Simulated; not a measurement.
# SrHfO3 (perovskite): a single-point run

Wanted: a converged single-point run for SrHfO3 (perovskite), and a check of what comes out. The structure is shown as the input types it.

Method: Kohn-Sham DFT, with the functional, basis and potentials that each input names (as first typed).

## 1. The structure to begin with

Symmetry: Pm-3m, No. 221, cubic system. The conventional cell has a = 4.069 Å, b = 4.069 Å, c = 4.069 Å, α = 90.00°, β = 90.00°, γ = 90.00°. Sr (site symmetry m-3m) is surrounded by 12 O at 2.88 Å. Hf (site symmetry m-3m) is surrounded by 6 O at 2.03 Å. O (site symmetry 4/mmm) has 2 Hf at 2.03 Å and 4 Sr at 2.88 Å in its first shell of neighbours.

Structure file:

```
Sr Hf O
1.0
     4.06900    0.00000    0.00000
     0.00000    4.06900    0.00000
     0.00000    0.00000    4.06900
Sr Hf O
1 1 3
Direct
  0.00000 0.00000 0.00000
  0.50000 0.50000 0.50000
  0.00000 0.50000 0.50000
  0.50000 0.50000 0.00000
  0.50000 0.00000 0.50000
```

## 2. Input and run

File input.yaml:

```yaml
crystal:
  lattice:
    - [4.0690007951, 0.0, 0.0]
    - [0.0, 4.0690007951, 0.0]
    - [0.0, 0.0, 4.0690007951]
  atoms:
    - { symbol: Sr, position: [0.0, 0.0, 0.0] }
    - { symbol: Hf, position: [0.5, 0.5, 0.5] }
    - { symbol: O, position: [0.0, 0.5, 0.5] }
    - { symbol: O, position: [0.5, 0.5, 0.0] }
    - { symbol: O, position: [0.5, 0.0, 0.5] }
basis:
  ecutwfc: 420
  ecutrho_ratio: 4
kpoints:
  mp_grid: { grid: [6, 6, 6] }
hamiltonian:
  xc: pbe
  hubbard: { sites: [{ species: Hf, l: d, u_eff: 20.0 }] }
scf:
  occupations: { method: gaussian, width: 0.05 }
  max_iter: 50
output:
  forces: true
  stress: true
```

Run with:

```
$ dft run input.yaml --threads 4 --pin off --max-ram 8192MiB --backend cpu --events-out ev --progress --plain --runs-dir out
```

Q: Will this input give a usable result? If not, why, and what should change?

This run ends as converged. It gives a pressure of 30 GPa, which is large; a structure far from rest gives such values too, whatever the setting.

The suspect setting: hamiltonian.hubbard.sites is [{species: Hf, l: d, u_eff: 20.0}]. The Hubbard parameter is far from any physical value.

The test: delete hamiltonian.hubbard.sites.

Of two timed runs behind this (inputs of 5 atoms), the shorter needed 0.91 s of wall time and the longer 1.4 s, on 4 threads of Arm Neoverse V2. Among them: PBE single point, 0.91 s. The hosts were shared, and the program was a development build.
